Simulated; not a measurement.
Crystal: TaTe.

```
Ta Te
1.0
     3.61695    0.00000    0.00000
     0.00000    3.61695    0.00000
     0.00000    0.00000    3.61695
Ta Te
1 1
Direct
  0.00000 0.00000 0.00000
  0.50000 0.50000 0.50000
```

The cell was built by a generator and needn't be a form met in nature.

Below is the output of the program for this cell. Logs are shortened: lines on timing, memory, paths and dates and some standing lists are left out, and cuts for length are marked.

```text
Warning: RAYON_NUM_THREADS=2 ignored (pool sized by the plan → 2); use --threads N
Engine: dft, x86_64-unknown-linux-gnu
Pseudopotentials: kind: paw
Pseudopotential: Ta, paw, valence charge 13, recommended cutoff 420 eV (normal), Ta.paw
Pseudopotential: Te, paw, valence charge 16, recommended cutoff 420 eV (normal), Te.paw
Functional definition: revPBE
  parameter kappa = 1.245
  parameter beta = 0.06672455060314922
  exchange = pbe_x(kappa = kappa, mu = beta*pi^2/3)
  correlation = pbe_c(beta = beta)
Crystal: 2 atoms, lattice volume = 47.318 Å³
Basis set: ecut = 420 eV, 925 PW (Γ), exchange–correlation on 50×50×50 points (8 copies of the dense FFT grid, shifted against one another)
Bands: 19, of which v1, the nominal top of the filled ones, is band 15 counted from 1 (14 counted from 0)
Symmetry: 48 space group operations
Space group: Pm-3m (ITA 221), of the structure as read, at distance tolerance 3.6e-5 Å
k-points: 20 of 343
Non-local potential: Ta, projectors of the file, l = 0: 3, l = 1: 2, l = 2: 2, l = 3: 1
Non-local potential: Te, projectors of the file, l = 0: 2, l = 1: 2, l = 2: 2, l = 3: 2
PAW form: soft (Blöchl's): semilocal exchange-correlation on the pseudo side does not see the compensation charge
PAW frozen core: Ta, regenerated for the run's functional, and the local potential with it (the file was generated under x = pbe(κ = 0.804, μ = 0.2195149727645171), c = pbe(β = 0.06672455060314922))
PAW frozen core: Te, regenerated for the run's functional, and the local potential with it (the file was generated under x = pbe(κ = 0.804, μ = 0.2195149727645171), c = pbe(β = 0.06672455060314922))
PAW one-centre angular grid: Ta, 590 points (default); XC on 64 Gauss nodes
PAW one-centre angular grid: Te, 590 points (default); XC on 64 Gauss nodes
Initial density: superposition of atomic densities (neutral atoms: chi_scale 0, normalization atom), corrected by the library's trained network
Initial wavefunctions: pseudopotential atomic-orbital guess
Functional: x = revpbe(κ = 1.245, μ = 0.2195149727645171), c = pbe(β = 0.06672455060314922)
SCF iter   1: F=—  HF=-16926.613806 eV  |F-HF|=—  |Δ(HF+E_count)|=         —  Δρ=2.98e-3  dr2=1.89e-3  ethr=1.77e-3  ⟨swp⟩=5.7  Hψ=1890  notcnv=0
preconditioner: auto → Kerker (q_TF=auto, 2.515 Å⁻¹)  [metal: Δε(μ)=0.053 eV  Ē_g=6.867 eV  σ=0.050 eV  W_gap=0.25  n_scr=18 (ndim 8)  ℏωp=17.9 eV  f_vac=0.000  D(μ)=2.84/eV (n_scr^D=26)]
SCF iter   2: F=—  HF=-16926.614107 eV  |F-HF|=—  |Δ(HF+E_count)|=   3.02e-4  Δρ=1.67e-3  dr2=6.42e-4  ethr=6.52e-6  ⟨swp⟩=2.1  Hψ=712  notcnv=0
SCF iter   3: F=—  HF=-16926.614521 eV  |F-HF|=—  |Δ(HF+E_count)|=   4.14e-4  Δρ=4.27e-4  dr2=7.63e-5  ethr=2.21e-6  ⟨swp⟩=2.5  Hψ=515  notcnv=0
[... 69 lines left out ...]
Fermi energy:    17.971035 eV
--- Per-component energies (eV) ---
  E_band       = -264.571369
  E_kinetic    = 548.867929
  E_local      = -1347.876253  (includes V_loc(G=0)·N_el)
  E_nonlocal   = -296.962235
  E_hartree    = 817.151625
  E_xc         = -343.943555
  E_vxc        = -309.483052  (∫ρ·V_xc dr)
  E_paw        = -13074.988924  (= ΣΔE_a)
  E_vpaw       = -493.421009  (= ΣTr[D̂ρ^β])
  E_aug_tail   = -0.000006  (compensation charges beyond the density's cutoff)
  E_ewald      = -3229.178425
  E_core_change = -0.047092  (= ΣΔE_core)
  E_smearing   = -0.016196  (= −TS)
  E_closure    = 0.000000  (closes the sum)
  Σ components = -16926.993131   (vs F -16926.993131, Δ=0.00e0)
--- Forces (eV/Å), atoms counted from 1 ---
  atom   1  Ta     0.00000000    -0.00000000    -0.00000000
  atom   2  Te     0.00000000    -0.00000000     0.00000000
  max |Σ_I F_I| component: 4.21e-30 eV/Å
--- Stress (GPa, compression-positive) ---
       -0.024120       0.000000      -0.000000
        0.000000      -0.024120       0.000000
       -0.000000       0.000000      -0.024120
  P = ⅓ Tr σ = -0.0241 GPa (-0.241 kbar)
--- Band table (eV; the first three rows and the last of 20) ---
  k-point 0: bands = ["-50.6245", "-20.0273", "-20.0273", "-20.0013", "-20.0013", "-20.0013", "-17.0690", "-17.0690", "-17.0690", "3.0912", "15.1057", "15.1057", "16.4042", "16.4042", "16.4042", "19.2822", "19.2822", "19.2822", "19.8757"]
  k-point 1: bands = ["-50.6237", "-20.0271", "-20.0223", "-20.0040", "-20.0040", "-20.0011", "-17.0969", "-17.0645", "-17.0645", "3.3472", "13.6597", "15.2352", "16.0236", "16.0236", "16.8009", "19.3163", "19.8453", "19.8453", "21.2323"]
  k-point 2: bands = ["-50.6219", "-20.0267", "-20.0108", "-20.0101", "-20.0101", "-20.0007", "-17.1590", "-17.0545", "-17.0545", "4.0456", "11.3258", "15.3963", "15.3963", "15.5631", "18.1584", "19.3950", "21.1010", "21.1010", "22.7033"]
  k-point 19: bands = ["-50.6124", "-20.0279", "-20.0279", "-20.0253", "-19.9859", "-19.9859", "-17.1584", "-17.1537", "-17.1537", "7.0231", "11.4012", "11.4012", "11.9187", "18.1513", "18.7708", "18.7708", "21.5886", "21.5886", "22.7269"]
--- Relaxed structure (4 steps of the walk, 4 accepted, 1 SCFs on fresh bases) ---
  F+E_penalty+E_count = -16926.99313135 eV   max|allowed force component| = 2.104e-30 eV/Å   (the final SCF, on the basis selected at the relaxed cell)
  cell:  # Å, volume = 40.4382 Å³
    - [3.43239504338525, 2.1345723550291862e-33, 6.419766481290786e-35]
    - [2.1024735226227324e-33, 3.43239504338525, 0.0]
    - [1.6049416203226965e-35, 0.0, 3.43239504338525]
  atoms:
    - { symbol: Ta, position: [5.768469706007583e-35, 3.050633017600024e-36, 2.218642194618612e-36] }
    - { symbol: Te, position: [0.5, 0.5, 0.5] }
```

Write the input and the command behind it.

Relaxation of cell and atoms with revPBE, no spin polarisation. The files as run (others can give the same):

input.yaml
```yaml
crystal:
  lattice:
    - [3.61694559, 0.0, 0.0]
    - [0.0, 3.61694559, 0.0]
    - [0.0, 0.0, 3.61694559]
  atoms:
    - { symbol: Ta, position: [0.0, 0.0, 0.0] }
    - { symbol: Te, position: [0.5, 0.5, 0.5] }
hamiltonian:
  xc: revpbe
  pseudopotentials: { kind: paw }
kpoints:
  mp_grid: { grid: [7, 7, 7] }
scf:
  occupations: { method: fermi_dirac, width: 0.05 }
output:
  forces: true
  stress: true
  eigenvalues: true
  write_density: true
  write_potential: true
  elf: true
  volumetric_format: npy
relax:
  f_tol: 0.01
  max_steps: 40
  cell: { stress_tol: 0.05 }
```

Potentials or basis: built-in PAW.
Run with:
```bash
$ dft run input.yaml --threads 2 --pin off --max-ram 5632MiB --backend cpu --events-out ev --progress --plain --runs-dir out
```

Caveat: the plane-wave basis is chosen anew once the cell has moved, so the energies of steps on either side of that aren't comparable; the PAW data sets come from PBE, with cores solved anew for the run's functional, which leaves a small shift of forces and pressure.

Time and hardware: the revPBE cell relaxation behind this (2 atoms in its input) took 5.4 s (wall time) on 2 threads of Intel Xeon at 2.7 GHz, with a peak memory of 0.36 GiB. The host was shared, and the program was a development build.
